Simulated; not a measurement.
Theory: DFT PBE, scalar-relativistic, plane waves, PAW. Settings: cutoff 420 eV, Γ-centred meshes spaced at most about 0.3 Å⁻¹, and about 0.25 Å⁻¹ or finer for metals (2π included), Gaussian smearing. No spin polarisation.

These are static total energies at zero pressure.

Question: Order these relaxed structures of TiAl3 by energy, lowest first, with the energy over the lowest of them.
A.

Space group P4/mmm (No. 123). a = 2.795 Å, b = 2.795 Å, c = 9.339 Å, α = 90.00°, β = 90.00°, γ = 90.00°
| atom | site | symmetry | x | y | z |
| --- | --- | --- | --- | --- | --- |
| Ti | 1b | 4/mmm | 0.0000 | 0.0000 | 0.5000 |
| Al | 2h | 4mm | 0.5000 | 0.5000 | 0.7152 |
| Al | 1c | 4/mmm | 0.5000 | 0.5000 | 0.0000 |

B.

Space group Pm-3m (No. 221). a = 3.980 Å, b = 3.980 Å, c = 3.980 Å, α = 90.00°, β = 90.00°, γ = 90.00°
```csv
atom,site,symmetry,x,y,z
Ti,1b,m-3m,0.5000,0.5000,0.5000
Al,3d,4/mm.m,0.0000,0.5000,0.0000
```

Answer: B (0 meV/atom), A (311 meV/atom). Forms: B Cu3Au (L1_2) type, Pm-3m; A P4/mmm. Counting all near atoms (those within 1.25 times the shortest distance at each site; a slash parts the counts of unlike sites): B has Ti 12, Al 12; A has Ti 12, Al 6/9. Origin: A, invented; B, reached from a Materials Project cell, among other starts. Shaken at random and relaxed again, B came back. The lowest form computed isn't among them: it has Ti and Al ordered on fcc sites, space group I4/mmm (No. 139), 15.8 Å³/atom and lies 33 meV/atom below the best shown.

Cells without such a test can be saddle points. Some candidate types were left out of the draw beforehand, so a known form may be missing.
